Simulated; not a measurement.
An input:

```yaml
crystal:
  lattice:
    - [3.9673456354, 0.0, 0.0]
    - [0.0, 3.9673456354, 0.0]
    - [0.0, 0.0, 3.9673456354]
  atoms:
    - { symbol: Sr, position: [0.0, 0.0, 0.0] }
hamiltonian:
  xc: rpbe
  pseudopotentials:
    kind: paw
    paw:
      Sr: "pseudopotentials/Sr.paw"
basis:
  ecutwfc: 420
  fft_grid_basis: typed
kpoints:
  mp_grid: { grid: [13, 13, 13], shift: [0, 0, 0] }
magnetization:
  spin_polarized: false
scf:
  occupations: { method: fermi_dirac, width: 0.1 }
output:
  write_density: true
  write_potential: true
  elf: true
  volumetric_format: npy
```

and its output:

```
Engine: dft, aarch64-unknown-linux-gnu
Pseudopotentials: kind: paw
Pseudopotential: Sr, paw, valence charge 10, recommended cutoff 420 eV (normal) 
Functional definition: RPBE
  parameter kappa = 0.804
  parameter beta = 0.06672455060314922
  exchange = rpbe_x(kappa = kappa, mu = beta*pi^2/3)
  correlation = pbe_c(beta = beta)
Crystal: 1 atoms, lattice volume = 62.445 Å³
Basis set: ecut = 420 eV, 1213 PW (Γ)
Bands: 9, of which v1, the nominal top of the filled ones, is band 5 counted from 1 (4 counted from 0)
Symmetry: 48 space group operations
Space group: Pm-3m (ITA 221), of the structure as read, at distance tolerance 4.0e-5 Å
k-points: 84 of 2197
Non-local potential: Sr, projectors of the file, l = 0: 3, l = 1: 2, l = 2: 2
PAW form: soft (Blöchl's): semilocal exchange-correlation on the pseudo side does not see the compensation charge
PAW frozen core: Sr, regenerated for the run's functional, and the local potential with it (the file was generated under x = pbe(κ = 0.804, μ = 0.2195149727645171), c = pbe(β = 0.06672455060314922))
PAW one-centre angular grid: Sr, 110 points (default); XC on 64 Gauss nodes
Initial density: superposition of atomic densities (neutral atoms: chi_scale 0, normalization atom), corrected by the library's trained network
Initial wavefunctions: pseudopotential atomic-orbital guess
Functional: x = rpbe, c = pbe(β = 0.06672455060314922)
SCF iter   1: F=—  HF=-3550.659918 eV  |F-HF|=—  |Δ(HF+E_count)|=         —  Δρ=2.27e-3  dr2=5.71e-3  ethr=1.77e-3  ⟨swp⟩=7.5  Hψ=6721  notcnv=0
SCF iter   2: F=—  HF=-3550.661355 eV  |F-HF|=—  |Δ(HF+E_count)|=   1.44e-3  Δρ=1.71e-3  dr2=3.50e-3  ethr=5.71e-5  ⟨swp⟩=1.9  Hψ=1640  notcnv=0
SCF iter   3: F=—  HF=-3550.662037 eV  |F-HF|=—  |Δ(HF+E_count)|=   6.82e-4  Δρ=5.71e-4  dr2=5.33e-4  ethr=3.50e-5  ⟨swp⟩=1.0  Hψ=756  notcnv=0
SCF iter   4: F=—  HF=-3550.662055 eV  |F-HF|=—  |Δ(HF+E_count)|=   1.76e-5  Δρ=6.80e-5  dr2=2.32e-6  ethr=5.33e-6  ⟨swp⟩=1.9  Hψ=849  notcnv=0
SCF iter   5: F=—  HF=-3550.662055 eV  |F-HF|=—  |Δ(HF+E_count)|=   8.81e-8  Δρ=1.84e-5  dr2=1.58e-7  ethr=2.32e-8  ⟨swp⟩=2.3  Hψ=1293  notcnv=0
SCF iter   6: F=-3550.662055 eV  HF=-3550.662055 eV  |F-HF|=5.93e-9  |Δ(HF+E_count)|=   3.71e-9  Δρ=4.41e-6  dr2=5.75e-9  ethr=1.00e-9  ⟨swp⟩=5.1  Hψ=3358  notcnv=0
SCF 1 converged in 6 iterations: F = -3550.662055 eV  dr2 = 5.75e-9
SCF converged after 6 iterations
Free energy (F): -3550.662055 eV
Harris-Foulkes:  -3550.662055 eV  (|F-HF|=5.93e-9)
Internal energy: -3550.617626 eV  (E = F + TS)
E sigma→0 (E₀):  -3550.639840 eV
Entropy (-TS):   -0.044429 eV (-44.429 meV/atom)
Fermi energy:    4.211802 eV
--- Per-component energies (eV) ---
  E_band       = -147.797624
  E_kinetic    = 241.033876
  E_local      = -820.354076  (includes V_loc(G=0)·N_el)
  E_nonlocal   = 201.623341
  E_hartree    = 214.361860
  E_xc         = -171.492686
  E_vxc        = -158.891530  (∫ρ·V_xc dr)
  E_paw        = -2700.818618  (= ΣΔE_a)
  E_vpaw       = -39.932321  (= ΣTr[D̂ρ^β])
  E_aug_tail   = -0.000001  (compensation charges beyond the density's cutoff)
  E_ewald      = -514.904442
  E_core_change = -0.066880  (= ΣΔE_core)
  E_smearing   = -0.044429  (= −TS)
  E_closure    = 0.000000  (closes the sum)
  Σ components = -3550.662055   (vs F -3550.662055, Δ=0.00e0)
--- Band table (eV; the first three rows and the last of 84) ---
  k-point 0: bands = ["-32.8011", "-14.6795", "-14.6795", "-14.6795", "0.9410", "5.0032", "5.0032", "8.8257", "8.8257"]
  k-point 1: bands = ["-32.8004", "-14.6915", "-14.6785", "-14.6785", "1.0121", "5.0290", "5.0300", "8.6539", "8.6539"]
  k-point 2: bands = ["-32.7986", "-14.7243", "-14.6758", "-14.6758", "1.2200", "5.0800", "5.1026", "8.2819", "8.2819"]
  k-point 83: bands = ["-32.7665", "-14.8323", "-14.8319", "-14.8319", "4.7823", "4.8706", "4.8706", "8.5606", "8.5822"]
```

Time and hardware: the run behind this needed 1.5 s of wall time on 2 threads (processor not recorded). The program was a development build.
